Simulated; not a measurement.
From the elastic tensor of Zr$_{3}$Sn to moduli and sound speeds

All numbers below come from an electronic-structure code, DFT PBE, scalar-relativistic, plane waves, PAW. Settings: 420 eV plane-wave cutoff, Γ-centred 6×6×6 mesh, Gaussian smearing of 0.10 eV. No spin polarisation.

Space group Pm-3n (No. 223), cubic, a = 5.642 Å. Zr is surrounded by 2 Zr at 2.82 Å, 4 Sn at 3.15 Å and 8 Zr at 3.45 Å; Sn has 12 Zr at 3.15 Å.

The cell has the A15 type, in a space group that the part of the Crystallography Open Database at hand lists for this formula; it was reached from a generator's guess. In a metal, frequencies and elastic constants depend on the k mesh and the smearing, soft modes and shear constants most. Spin–orbit coupling is left out, which matters for heavy elements.

Relaxed-ion constants (GPa, on the Cartesian axes of the calculation):
C11 = 182.2, C12 = 60.6, C13 = 60.6, C22 = 182.2, C23 = 60.6, C33 = 182.2, C44 = 27.4, C55 = 27.4, C66 = 27.4 GPa; the others vanish.

Density 7.257 g/cm³; 8 atoms in 179.57 Å³.

With S = C⁻¹: B_V = (C11+C22+C33+2(C12+C13+C23))/9, G_V = (C11+C22+C33−C12−C13−C23+3(C44+C55+C66))/15, 1/B_R = S11+S22+S33+2(S12+S13+S23), 15/G_R = 4(S11+S22+S33−S12−S13−S23)+3(S44+S55+S66); Hill is their mean. Then v_l = √((B+4G/3)/ρ), v_t = √(G/ρ), v_m = [(2/v_t³+1/v_l³)/3]^(−1/3) and Θ = (ħ/k_B)·v_m·(6π²n/V)^(1/3) for n atoms in the volume V; E = 9BG/(3B+G), ν = (3B−2G)/(2(3B+G)) and A^U = 5G_V/G_R + B_V/B_R − 6.

| Property | Result |
| --- | --- |
| Bulk modulus, Voigt / Reuss / Hill | 101.1 / 101.1 / 101.1 GPa |
| Shear modulus, Voigt / Reuss / Hill | 40.8 / 35.1 / 37.9 GPa |
| Young's modulus | 101 GPa |
| Poisson ratio | 0.333 |
| Pugh ratio B/G | 2.67 (over 1.75, the rule of thumb for ductile) |
| Universal anisotropy index | 0.81 |
| Longitudinal and transverse sound speeds | 4572 and 2286 m/s |
| Debye temperature from the mean sound speed | 271 K |

Cost: the PBE elastic-constant run behind this (8 atoms in its input) needed 11 min of wall time on one thread of Intel Xeon at 2.7 GHz, with a peak memory of 0.8 GiB. Launch command: `dft run input.yaml --threads 1 --pin off --max-ram 2560MiB --backend cpu --events-out ev --progress --plain --runs-dir out`. The host was shared, so the time is rough. The program was a development build.
